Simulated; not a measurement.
# CoN: the cost of one run

Computed with an electronic-structure code (DFT PBEsol, scalar-relativistic, plane waves, PAW, unless a step's input says otherwise).

## Step 1: The system as given

Symmetry: F-43m, No. 216, cubic system. The conventional cell has a = 4.197 Å, b = 4.197 Å, c = 4.197 Å, α = 90.00°, β = 90.00°, γ = 90.00°. Co (site symmetry -43m) is surrounded by 4 N at 1.82 Å. N (site symmetry -43m) is surrounded by 4 Co at 1.82 Å.

Structure file:

```cif
data_structure
_symmetry_space_group_name_H-M 'P 1'
_symmetry_Int_Tables_number 1
_cell_length_a 2.9679
_cell_length_b 2.9679
_cell_length_c 2.9679
_cell_angle_alpha 60.000
_cell_angle_beta 60.000
_cell_angle_gamma 60.000
_cell_volume 18.49
loop_
_atom_site_label
_atom_site_type_symbol
_atom_site_fract_x
_atom_site_fract_y
_atom_site_fract_z
_atom_site_occupancy
Co1 Co 0.00000 0.00000 0.00000 1
N1 N 0.25000 0.25000 0.25000 1
```

This cell comes from an earlier session at PBEsol: 9.243 Å³/atom at 0.13 GPa, on a 12×12×12 mesh.

Volume factors to run: 0.980, 1.020, 0.960, 1.040.

## Step 2: At 0.980 of the relaxed volume

The input, input.yaml:

```yaml
crystal:
  lattice:
    - [0.0, 2.0845320322, 2.0845320322]
    - [2.0845320322, 0.0, 2.0845320322]
    - [2.0845320322, 2.0845320322, 0.0]
  atoms:
    - { symbol: Co, position: [0.0, 0.0, 0.0], spin: 0.05 }
    - { symbol: "N", position: [0.25, 0.25, 0.25] }
basis:
  ecutwfc: 420
  ecutrho_ratio: 4
kpoints:
  mp_grid: { grid: [12, 12, 12] }
hamiltonian:
  xc: pbesol
scf:
  occupations: { method: gaussian, width: 0.05 }
output:
  forces: true
  stress: true
  eigenvalues: true
  populations: true
magnetization:
  spin_polarized: true
```

**Question.** How long does this run take on 4 threads of an Arm CPU, shared host, and how much memory does it need?

About 4 s, with a peak of 0.32 GiB.
